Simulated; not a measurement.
**One slab under several functionals: hcp Co (10-10), 6 layers**

All-electron LAPW, scalar-relativistic, no spin–orbit coupling; ferromagnetic start. Each functional has its own bulk lattice constant and relaxed 1×1 slab, with 16 to 20 Å of vacuum and a dipole correction.

```
functional  area (Å²)  γ (J/m²)  Φ (eV)  Δd12 (%)
       LDA       9.52      2.96    5.13     -15.5
    PBEsol       9.76      2.72       ?     -15.1
       PBE      10.06      2.30    4.73     -15.3
    r²SCAN       9.95         ?    4.74     -15.4
```

What belongs in the row "PBEsol", column "Φ (eV)"?

4.86.

Give the missing entry: row "r²SCAN", column "γ (J/m²)".

2.37.

Cost: 12 timed runs behind this took 81 s to 13 min of wall time each (median 6.1 min), on 3 threads of Arm Neoverse V1 or Intel Xeon Platinum 8488C (Sapphire Rapids). Shared hosts; development build.
